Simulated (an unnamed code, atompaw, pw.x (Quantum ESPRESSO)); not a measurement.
**Co: does the PAW (atompaw) potential hold in the solid?**

* Element: Co
* Generator: atompaw 4.2.0.5
* Type: PAW
* Functional: PBEsol
* Relativity: scalar-relativistic
* Frozen core: [Ar]
* Valence charge: 9
* Reference configuration: 3d7 4s2 4p0
* Partial waves: 4s (bound): rc 2.80 bohr; 4s channel at 0.65 Ry: rc 2.80 bohr; 4p (bound, empty): rc 2.80 bohr; 4p channel at 1.95 Ry: rc 2.80 bohr; 3d (bound): rc 1.45 bohr; 3d channel at 0.1 Ry: rc 1.45 bohr
* Local potential: bessel scheme, radius 2.45 bohr
* Core correction: smooth core density matched at 1.70 bohr
* Augmentation charge: besselshape compensation charge, radius 2.70 bohr; PAW radius 2.80 bohr; waves and projectors: custom rrkj gramschmidtortho

Crystal test: fcc Co in pw.x 7.5, no spin, 16³ k-points, Fermi–Dirac smearing 0.01 Ry, cutoffs 110/900 Ry. The reference is all-electron LAPW (unnamed code) with the same functional, mesh and smearing; V0 and B0 come from Birch–Murnaghan fits to the pressures at five volumes. Errors are pseudo minus all-electron; Δ is the rms difference of the E(V) curves that follow from these fits, minima aligned, over ±6 % about the mean V0. Mesh and smearing are coarse, so the numbers serve the comparison and aren't converged zero-temperature values; the lattice is a test structure that the element need not adopt. Spin polarisation and strong correlation are left out, which matters for this element.

All-electron: a0 = 3.412 Å (V0 = 9.93 Å³/atom), B0 = 282.2 GPa.

Q: How far does the potential miss the all-electron equation of state?

A: mean pressure error (GPa): +3.74; a0 (Å): 3.425; a0 error (%): +0.40; B0 error (%): +3.8; Δ (meV/atom): 7.8. The largest radius (2.80 bohr) exceeds half the bond length (2.28 bohr), so the spheres overlap, which is one possible source of error among others.

```tsv
V (Å³/atom)	P all-electron (GPa)	P pseudo (GPa)
9.445	15.85	21.31
9.693	7.14	11.53
9.942	-0.40	3.14
10.191	-6.93	-4.02
10.439	-12.57	-10.15
```

Q: At the middle volume, how do free energy and pressure move when the wave cutoff is lowered (ecutrho held at 900 Ry)?

A:

```tsv
cutoff (Ry)	shift of F (meV/atom)	shift of P (GPa)
50	+106.4	-8.11
66	+60.8	-2.59
88	+2.6	+0.05
```

The run at the middle volume (145 k-points, 8 iterations) took about 32 s on one core of a shared host (Intel(R) Xeon(R) Platinum 8259CL CPU @ 2.50GHz, 96 threads, 755 GiB, load 47).
